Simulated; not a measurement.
NiSb, a known structure type with other elements, at an estimated volume

```xyz
4
Lattice="5.5772 2.7886 2.7886 2.7886 5.5772 2.7886 2.7886 2.7886 5.5772" Properties=species:S:1:pos:R:3 pbc="T T T"
Ni    0.0000    0.0000    0.0000
Ni    5.5772    5.5772    5.5772
Sb    2.7886    2.7886    2.7886
Sb    8.3658    8.3658    8.3658
```

The numbers come from plane-wave PAW DFT: LDA, with U_eff = 2.63 eV on Ni d (all-electron-ortho-atomic projectors), collinear spin, 420 eV, 6×6×6 Γ-centred k points, fermi-dirac occupations (width 0.01 eV). Nothing was relaxed.

The state carries no moments; the state need not be the lowest.

(1) What happens at the Fermi level?

(2) What does the stress say?

(3) Describe some of the short contacts.

(4) Give the Bader charges.

Origin: a known structure type with other elements, at an estimated volume, so it need not be a known compound. Caveats: the k mesh is coarse if the cell is a metal; atoms or cell far from equilibrium.

Results:

(1) It is a metal, with about 3 states/eV a cell as the mean within 0.25 eV of the Fermi level, mostly Ni d (45 %) and Sb p (44 %).

(2) The pressure is -17.5 GPa (compression positive), so with the atoms held at these fractions the cell would first shrink.

(3) Ni–Sb at 2.79 Å: least valence density 0.27 e/Å³ and ELF 0.40 there. These are pseudo-fields; inside the PAW spheres they differ from the all-electron ones.

(4) Bader charges in e: Ni -0.20, Sb +0.20. In the mean Sb gives up most and Ni takes most, against the order of Pauling's electronegativities.

Time and hardware: the run behind this (4 atoms in its input) took 46 s (wall time) on one thread (processor not recorded). The program was a development build.
